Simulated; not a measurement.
Method: DFT PBE, scalar-relativistic, plane waves, PAW. All cells share a 420 eV cutoff and Γ-centred k meshes spaced about 0.3 Å⁻¹ or finer (0.25 for metals, 2π included). No spin polarisation.

All energies are static (0 K, no zero-point motion).

Compare these two cells of ScAl₂As₃, each relaxed at this level.

A. Space group P3m1 (No. 156), trigonal, a = 3.995 Å, c = 10.102 Å. Sc is surrounded by 3 As at 2.63 Å, 3 As at 3.07 Å and 1 Al at 3.11 Å; around Al on its first site lie 4 As at 2.44–2.55 Å and 1 Sc at 3.11 Å; Al on its second site has 4 As at 2.42–2.47 Å; around As on its first site lie 3 Al at 2.55 Å and 3 Sc at 3.07 Å; As on its second site is surrounded by 4 Al at 2.44–2.47 Å; 1 more site not described.

B. Space group Cmc2_1 (No. 36), orthorhombic, a = 12.580 Å, b = 7.287 Å, c = 6.573 Å. Around Sc lie 4 As at 2.66–2.68 Å; Al is surrounded by 4 As at 2.47–2.50 Å; As on a site of symmetry 1 is surrounded by 3 Al at 2.47–2.48 Å and 1 Sc at 2.66 Å; As on a site of symmetry m has 2 Al at 2.50 Å and 2 Sc at 2.66–2.68 Å.

Question: Which is lower in energy, and by how much?

Answer: A is lower, by 32 meV/atom. A has space group P3m1 (No. 156), 23.3 Å³/atom and a gap of 0.70 eV on its mesh; B has Sc and Al ordered on wurtzite sites, space group Cmc2_1 (No. 36), 25.1 Å³/atom and a gap of 1.51 eV. Counting As atoms around Al and Sc (those within 1.25 times the shortest such distance or 1.15 times the sum of covalent radii; a plus sign parts nearer from farther groups), A has Sc 3+3, Al 4 and B has Sc 4, Al 4. The denser one is the lower, and pressure would at first widen the difference. Both come from trial cells of a structure search.

Kohn–Sham gaps at this level usually fall short of measured ones. With atoms moved at random, A and B came back.

Wall times, where recorded: PBE cell relaxation (2 runs, 6 to 12 atoms), 74 to 81 s each on one thread; PBE phonon run, 11 min on 3 threads. They ran on Intel Xeon 6975P-C (Granite Rapids). Launch command of the longest: `dft run input.yaml --threads 3 --pin off --max-ram 7680MiB --backend cpu --events-out ev --progress --plain --runs-dir out`. Each time covers all that its run computed. The hosts were shared with other jobs. The program was a development build.
